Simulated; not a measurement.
Space group P-3m1 (No. 164). a = 3.167 Å, b = 3.167 Å, c = 23.363 Å, α = 90.00°, β = 90.00°, γ = 120.00°
```json
{"atom": "Hf", "site": "2d", "symmetry": "3m.", "x": "0.6667", "y": "0.3333", "z": "0.4439"}
{"atom": "Hf", "site": "2c", "symmetry": "3m.", "x": "0.0000", "y": "0.0000", "z": "0.9255"}
{"atom": "Hf", "site": "2c", "symmetry": "3m.", "x": "0.0000", "y": "0.0000", "z": "0.2222"}
{"atom": "Hf", "site": "2d", "symmetry": "3m.", "x": "0.6667", "y": "0.3333", "z": "0.6635"}
{"atom": "B", "site": "2d", "symmetry": "3m.", "x": "0.3333", "y": "0.6667", "z": "0.1490"}
{"atom": "B", "site": "2d", "symmetry": "3m.", "x": "0.6667", "y": "0.3333", "z": "0.1493"}
{"atom": "B", "site": "2d", "symmetry": "3m.", "x": "0.3333", "y": "0.6667", "z": "0.9999"}
```

Equation of state of this Hf$_{4}$B$_{3}$ structure (not necessarily the ground state), with shape and atoms relaxed at each volume where symmetry leaves them free. It has no gap at any of these volumes. The calculation used an electronic-structure code, DFT PBE, scalar-relativistic, plane waves, PAW.

Plane waves to 420 eV, a k mesh through Γ of 12×12×2 on the computed 14-atom cell and Gaussian smearing (0.10 eV); no spin polarisation.

```json
{"V (Å³/atom)": "12.752", "E − E(largest V) (meV/atom)": "62.70", "P (GPa)": "25.16"}
{"V (Å³/atom)": "13.187", "E − E(largest V) (meV/atom)": "5.08", "P (GPa)": "17.48"}
{"V (Å³/atom)": "13.621", "E − E(largest V) (meV/atom)": "-33.01", "P (GPa)": "10.76"}
{"V (Å³/atom)": "14.056", "E − E(largest V) (meV/atom)": "-54.03", "P (GPa)": "4.92"}
{"V (Å³/atom)": "14.491", "E − E(largest V) (meV/atom)": "-60.38", "P (GPa)": "-0.05"}
{"V (Å³/atom)": "14.926", "E − E(largest V) (meV/atom)": "-54.33", "P (GPa)": "-4.36"}
{"V (Å³/atom)": "15.360", "E − E(largest V) (meV/atom)": "-37.27", "P (GPa)": "-8.12"}
{"V (Å³/atom)": "15.940", "E − E(largest V) (meV/atom)": "0.00", "P (GPa)": "-12.34"}
```

Question: Fit a third-order Birch–Murnaghan equation, E = E0 + (9V0B0/16)·[(x − 1)³B0' + (x − 1)²(6 − 4x)] with x = (V0/V)^(2/3), to E(V).

Answer: V0 = 14.49 Å³/atom, B0 = 155 GPa, B0' = 3.9.

Spin-orbit coupling is left out, which matters for the bands of heavy elements.

The cell was found from a proposed guess, not taken from experiment.

Time and hardware: of two of the runs behind this (PBE cell relaxation; inputs of 14 atoms), the shorter took 58 s of wall time and the longer 3.7 min, on one thread of AMD EPYC 7R43 (Zen 3). Launch command: `dft run input.yaml --threads 1 --pin off --max-ram 2560MiB --backend cpu --events-out ev --progress --plain --runs-dir out`. The hosts were shared with other jobs. The program was a development build.
